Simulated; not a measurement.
BP as a honeycomb monolayer was relaxed with 5 functionals, cell and atoms free, the symmetry of the start kept (meshes: PBE 12×12×1, r2SCAN 12×12×1, PBEsol 12×12×1, LDA 12×12×1, HSE06 6×6×1). (Calculated; spin-unpolarised; the phase may be known or hypothetical.)

The PBE result:
```yaml
crystal:
  lattice:
    - [3.21398, 0.00000, 0.00000]
    - [-1.60699, 2.78339, 0.00000]
    - [0.00000, 0.00000, 24.60000]
  atoms:
    - { symbol: B, position: [0.33333, 0.66667, 0.33333] }
    - { symbol: P, position: [0.66667, 0.33333, 0.33333] }
```
Periodic in the plane only; c spans the vacuum.

The sheet's in-plane cell has a = 3.214 Å, b = 3.214 Å (γ = 120.0°), and its outermost atoms lie 0.00 Å apart along the normal. B is surrounded by 3 P at 1.86 Å; P is surrounded by 3 B at 1.86 Å.

(1) What lattice does HSE06 give?

(2) What lattice does LDA give?

(3) Held at the r2SCAN cell, what mean stress do LDA and PBE find, and does its sign point to their own minimum?

## Answers

(1) a = 3.201 Å; the area differs by -0.8 % from PBE's. B is surrounded by 3 P at 1.85 Å; P is surrounded by 3 B at 1.85 Å.

(2) a = 3.179 Å; the area differs by -2.2 % from PBE's. B has 3 P at 1.84 Å; P has 3 B at 1.84 Å.

(3) Yes. LDA -1.47 N/m, and its relaxed area is -1.5 % from r2SCAN's; PBE +0.60 N/m, and its relaxed area is +0.6 % from r2SCAN's. Compression counts positive, so a positive stress asks for a larger cell.

Run times: 7 timed runs behind this (inputs of 2 atoms) took 1.9 to 70 s of wall time each (median 30 s), on 2 threads of AMD EPYC 7R13 (Zen 3), plus one NVIDIA H100 GPU for 5 of the runs. Among them: LDA single point, 1.9 s on 2 threads; HSE06 relaxation, 70 s on one NVIDIA H100 GPU, with 2 threads. The times give a sense of scale, and aren't a controlled comparison. The hosts were shared with other jobs. The program was a development build.
